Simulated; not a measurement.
**ScS: from a guess to a relaxed structure**

The calculation used DFT PBE, scalar-relativistic, plane waves, PAW. Cutoff 420 eV, Gaussian smearing, Γ-centred meshes. Cell and atoms relax first on a coarse mesh and then on a finer one. In between, the cell is made exact in the group found at 0.06 Å. In metals the finer mesh still leaves noise of several meV/atom or more. The steps can't lower the symmetry of their start. No spin polarisation in the relaxation; trial moments died out in a coarse test.

The guess for ScS was made by a generator: random cell by space group and Wyckoff sites (F-43m, No. 216). The dimensions are guesses.

```
CELL_PARAMETERS angstrom
0.00000 2.84571 2.84571
2.84571 0.00000 2.84571
2.84571 2.84571 0.00000
ATOMIC_POSITIONS crystal
Sc 0.75000 0.75000 0.75000
S 0.00000 0.00000 0.00000
```

Formation energies are uncorrected and refer to the elements' standard structures at the same level.

Question: What does it relax into?

Answer: The symmetry stays F-43m (No. 216). The end has the zinc blende type. The volume per atom grows by 3.6 %, from 23.0 to 23.9 Å³. The shortest distance goes from 2.46 Å (Sc–S) to 2.49 Å (Sc–S). Conventional cell: a = 5.759 Å. Around Sc lie 4 S at 2.49 Å; S has 4 Sc at 2.49 Å.

```
Sc S
1.0
     0.00000    2.87937    2.87937
     2.87937    0.00000    2.87937
     2.87937    2.87937    0.00000
Sc S
1 1
Direct
  0.75000 0.75000 0.75000
  0.00000 0.00000 0.00000
```

Question: Give its energy and gap.

Answer: The formation energy is −1.55 eV/atom. The gap on the 16×16×16 mesh of the 2-atom cell is 0 eV (a metal).

It lies below the elements, which doesn't yet make it stable against other compounds or structures.

The last run used Gaussian smearing of 0.10 eV. An odd number of electrons in the primitive cell allows no gap without spin; a larger cell or a magnetic state could open one. The reference form of S is held partly by dispersion forces, which this level lacks. Symmetry constrained the relaxation, so the result can be a saddle point. In all, the 3 runs took 31 s on 1 thread of Arm Neoverse V1 (shared host).
